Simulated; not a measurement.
CdHg$_{2}$Se$_{3}$ (C2) at 2 levels of theory

One geometry, relaxed with PBE; plane waves with PAW potentials, scalar-relativistic. No spin polarisation. Gaps are the least over mesh and band path; pressure is positive in compression.

```cif
data_structure
_symmetry_space_group_name_H-M 'C2'
_symmetry_Int_Tables_number 5
_cell_length_a 7.3525
_cell_length_b 4.7329
_cell_length_c 10.0636
_cell_angle_alpha 90.000
_cell_angle_beta 95.623
_cell_angle_gamma 90.000
_cell_volume 348.52
loop_
_atom_site_label
_atom_site_type_symbol
_atom_site_symmetry_multiplicity
_atom_site_Wyckoff_symbol
_atom_site_fract_x
_atom_site_fract_y
_atom_site_fract_z
_atom_site_occupancy
Cd1 Cd 2 b 0.50000 0.13732 0.50000 1
Hg1 Hg 4 c 0.36091 0.64294 0.82937 1
Se1 Se 4 c 0.25946 0.79391 0.34592 1
Se2 Se 2 a 0.50000 0.98898 0.00000 1
```

```csv
level,cutoff (eV),k mesh,gap (eV),pressure (GPa)
PBE,420,8×8×4,0.96,0.0
```

Q: What comes out on the same cell with PBEsol?

A:
| level | cutoff (eV) | k mesh | gap (eV) | pressure (GPa) |
| --- | --- | --- | --- | --- |
| PBEsol | 420 | 8×8×4 | 0.90 | -2.8 |

Spin-orbit coupling matters for the bands of heavy elements and is left out.

Another cell of CdHg2Se3 relaxed alike, in I-4m2, lies 43 meV/atom lower, so this cell isn't the stable form at this level.

It was reached by relaxing an invented guess, and it needn't be the stable form of this composition.

Wall-clock times with 6 atoms in the input, where recorded: PBEsol single point, 3.7 min; PBE single point, 3.8 min; PBE cell relaxation (2 runs), 3 to 6 min each. They ran on one thread of Intel Xeon 6975P-C (Granite Rapids). Each time covers all that its run computed. The hosts were shared with other jobs. The program was a development build.
